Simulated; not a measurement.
# Ga started in the widest void in zincblende GaN, 65 atoms, charge 0

All numbers come from an electronic-structure code (PAW, plane waves, no spin–orbit coupling) at the single k point (¼, ¼, ¼) without its symmetry partners. The atoms were relaxed with PBEsol in a fixed cell; other functionals are single points on those atoms unless said otherwise. The valence top and gap of the host come from its small cell on a dense mesh, with the band extrema sought between the mesh points, lined up by the mean potential, PBEsol gap 1.70 eV, HSE06 gap 3.00 eV.

Cell: a = 8.996 Å, b = 8.996 Å, c = 8.996 Å, α = 90.00°, β = 90.00°, γ = 90.00°.

Nearest atoms after relaxation, from the placed atom (for vacancies from the middle of the vacant sites): N at 1.90 Å, N at 1.92 Å, Ga at 2.18 Å, Ga at 2.52 Å, Ga at 2.53 Å, N at 2.56 Å, Ga at 2.87 Å, Ga at 2.88 Å.

Chemical potentials μ are those of reference phases of the elements at zero temperature by the same functional (the usual solids, diamond for C, grey Sn, and the molecules H2, N2, O2, F2, Cl2, Br2 and S8).

| functional | E(defect) − E(host) − Σ nμ + q·E_VBM (eV) | monopole (eV) | alignment (eV) | formation energy at E_F = VBM (eV) | moment (μB) | wall time, shared host |
| --- | --- | --- | --- | --- | --- | --- |
| PBEsol | 8.77 | 0.00 | 0.00 | 8.77 | 1.0 | 32 s on NVIDIA GB300 (relaxation) |

Problem. Estimate the formation energy and moment that HSE06 gives on these atoms.

Solution. 9.58 eV at E_F = VBM, moment 1.0 μB.

HSE06 one-electron levels near the gap (the ten most localised at most), from the host's valence top:

| level (eV) | spin | filling | atoms sharing it | element of the atom with most weight |
| --- | --- | --- | --- | --- |
| -0.04 | up | 1.00 | 41.9 | spread |
| -0.03 | up | 1.00 | 41.4 | spread |
| -0.02 | down | 1.00 | 41.0 | spread |
| -0.01 | down | 1.00 | 41.9 | spread |
| 2.07 | up | 1.00 | 8.7 | N |
| 2.27 | down | 1.00 | 8.0 | N |
| 2.88 | up | 1.00 | 12.2 | Ga |

The charge may sit partly in a band of the host, at the cell's one k point and not at the band edge; then the formation energy is too high and the charge correction doesn't apply as it stands.

All elements are taken at their own reference at once; growth conditions shift these energies, within the limits that competing phases set.

One k point and a cell of this size can leave errors of several tenths of an eV in such numbers.

The added Ga doesn't stay symmetrically in the void: it ends up 2.18 Å from another Ga, a very short contact that suggests a split arrangement in which two cations crowd around one lattice site. This compression, together with electrons held in states high in the gap, probably accounts for the large formation energy, 9.58 eV with HSE06.

Ga brings three valence electrons into a lattice whose bonds are already filled. Two of them occupy the spin pair at 2.07 and 2.27 eV, in the upper part of the gap. Because the largest single-atom weight is on N, this pair is not simply a Ga 4s lone pair but mixes with the surrounding bonds. The third electron gives the moment of 1.0 μB, which follows from the odd electron count and doesn't by itself show a localised spin. Its level at 2.88 eV lies too close to the conduction edge to tell a bound state from a band state. Such high filled levels fit the known donor character of interstitial Ga, but the neutral state alone gives no donor transition levels.
